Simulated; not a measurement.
# Cl: single run

The command:

```bash
dft run input.yaml --threads 1 --pin off --max-ram 2560MiB --backend cpu --events-out ev --progress --plain --runs-dir out
```

The input file (plane waves):

```yaml
crystal:
  lattice:
    - [3.16344401, 2.20752544, 0.03820983]
    - [3.12650672, -2.15353454, 0.03055183]
    - [-0.08993865, -0.01464014, -8.29373725]
  atoms:
    - { symbol: Cl, position: [0.100157, 0.897582, 0.874903] }
    - { symbol: Cl, position: [0.364313, 0.610456, 0.40384] }
    - { symbol: Cl, position: [0.862767, 0.211523, 0.099443] }
    - { symbol: Cl, position: [0.677806, 0.351926, 0.598674] }
kpoints:
  mp_grid: { grid: [5, 5, 2], shift: [0.0, 0.5, 0.5] }
magnetization:
  spin_polarized: false
scf:
  occupations: { method: fermi_dirac }
  max_iter: 80
hamiltonian:
  pseudopotentials: { kind: paw }
  xc: r2scan
basis:
  ecutwfc: 500
  ecutrho_ratio: 1
output:
  forces: true
  stress: true
  eigenvalues: true
```

Origin of the cell: a known structure type with other elements, at an estimated volume, so it need not be a known compound.

The smearing width isn't typed, so it takes its default of 0.1 eV.

Output (shortened):

```
SCF iter   1: F=—  HF=-4334.398444 eV  Δρ=5.10e-3  dr2=1.66e-2  dr2_τ=6.87e-2
SCF iter   2: F=—  HF=-4334.431918 eV  Δρ=2.74e-3  dr2=3.11e-3  dr2_τ=2.15e-4
SCF iter   3: F=—  HF=-4334.437173 eV  Δρ=5.35e-4  dr2=1.33e-4  dr2_τ=2.47e-5
SCF iter   4: F=—  HF=-4334.437584 eV  Δρ=1.32e-4  dr2=1.64e-5  dr2_τ=1.39e-6
SCF iter   5: F=—  HF=-4334.437607 eV  Δρ=4.34e-5  dr2=3.44e-6  dr2_τ=3.77e-7
SCF iter   6: F=—  HF=-4334.437609 eV  Δρ=1.69e-5  dr2=5.03e-7  dr2_τ=4.95e-8
SCF iter   7: F=-4334.437609 eV  HF=-4334.437609 eV  Δρ=4.22e-6  dr2=1.93e-8  dr2_τ=1.84e-9
SCF 1 converged in 7 iterations: F = -4334.437609 eV  dr2 = 1.93e-8
SCF converged after 7 iterations
Free energy (F): -4334.437609 eV
Harris-Foulkes:  -4334.437609 eV  (|F-HF|=2.73e-8)
Internal energy: -4334.437301 eV  (E = F + TS)
E sigma→0 (E₀):  -4334.437455 eV
Entropy (-TS):   -0.000308 eV (-0.077 meV/atom)
[… 19 lines left out …]
  atom   1  Cl     0.397320    -1.207294    -1.800656
  atom   2  Cl     0.187875     0.549091    -0.184560
  atom   3  Cl    -0.379273     1.179583     1.709522
  atom   4  Cl    -0.206241    -0.521445     0.275562
  max |Σ_I F_I| component: 3.19e-4 eV/Å
--- Stress (GPa, compression-positive) ---
        3.620144       0.151363       0.756523
        0.151362      -0.148427      -2.559470
        0.756525      -2.559471      -4.163512
  P = ⅓ Tr σ = -0.2306 GPa (-2.306 kbar)
settings of this run that can trade accuracy for cost: basis.ecutrho_ratio < 4. Do not mix this run's numbers with those of runs without the same settings; the input reference describes each key
```

Q: What is wrong with this input?

A: It holds a density cutoff below four times the waves': `basis.ecutrho_ratio` typed as 1. The run converged. Its numbers aren't properties of the system.

It ran for 11 s of wall time on 1 CPU thread(s) of a shared host, from the program's own first density.
